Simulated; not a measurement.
The calculation used an electronic-structure code, DFT PBE, scalar-relativistic, plane waves, PAW. Settings: cutoff 420 eV, Γ-centred meshes spaced at most about 0.3 Å⁻¹, and about 0.25 Å⁻¹ or finer for metals (2π included), Gaussian smearing. No spin polarisation.

All energies are static (0 K, no zero-point motion).

Two relaxed structures of ScAl3:

A.

```
Sc Al
1.0
    -2.01166    2.01166    4.40911
     2.01166   -2.01166    4.40911
     2.01166    2.01166   -4.40911
Sc Al
1 3
Direct
  0.00000 0.00000 0.00000
  0.50000 0.50000 0.00000
  0.75000 0.25000 0.50000
  0.25000 0.75000 0.50000
```

B.

```
Sc Al
1.0
     5.30578    0.00000    0.00000
     0.00000    5.30578    0.00000
     0.00000    0.00000    5.30578
Sc Al
2 6
Direct
  0.50000 0.50000 0.50000
  0.00000 0.00000 0.00000
  0.50000 0.25000 0.00000
  0.00000 0.50000 0.75000
  0.25000 0.00000 0.50000
  0.50000 0.75000 0.00000
  0.00000 0.50000 0.25000
  0.75000 0.00000 0.50000
```

Problem. Which is lower in energy, and by how much?

Solution. A is lower, by 211 meV/atom. A has the TiAl3 (D0_22) type, space group I4/mmm (No. 139), 17.8 Å³/atom and no gap on its mesh; B has the A15 type, space group Pm-3n (No. 223), 18.7 Å³/atom and no gap. Counting all near atoms (those within 1.25 times the shortest distance at each site; a plus sign parts nearer from farther groups), A has Sc 12, Al 12 and B has Sc 12, Al 2+12. The denser one is the lower, and pressure would at first widen the difference. In A, around Sc lie 12 Al at 2.84–2.98 Å; Al on a site of symmetry 4/mmm has 4 Sc at 2.84 Å and 8 Al at 2.98 Å; Al on a site of symmetry -4m2 has 8 Al at 2.84–2.98 Å and 4 Sc at 2.98 Å. In B, around Sc lie 12 Al at 2.97 Å; Al is surrounded by 2 Al at 2.65 Å, 4 Sc at 2.97 Å and 8 Al at 3.25 Å. Origin: A, reached from a Materials Project cell, among other starts; B, invented. The lowest form computed isn't among them: it has the Cu3Au (L1_2) type, space group Pm-3m (No. 221), 17.3 Å³/atom, is reached from a Materials Project cell and lies 90 meV/atom below the best shown.

Cells relaxed within their symmetry can be saddle points. Some candidate types were left out of the draw beforehand, so a known form may be missing.

The preference for A over B probably originates mainly in the aluminium sublattice, since Sc has 12 Al neighbours at broadly similar distances in both. A is an ordered variant of fcc packing, which suits the delocalised sp bonding of aluminium. B instead forces Al into chains with contacts of 2.65 Å, shorter than in elemental Al, while its other Al–Al contacts stretch to 3.25 Å. A15 compounds typically have transition-metal atoms on the chain sites, where d bonding can support such short contacts; Al lacks that contribution.

A is still not the ground state. The lower L1_2 form agrees with the known structure of ScAl3. It shares A's fcc-type packing and nearest-neighbour chemistry, so the 90 meV/atom between them points to more distant interactions and band filling. Sc has one valence electron fewer than Ti, whose trialuminide adopts the D0_22 type; in ScAl3 this lower filling probably favours L1_2 by placing the Fermi level near a pseudogap between bonding and antibonding Sc d–Al p states. A density of states would test this.
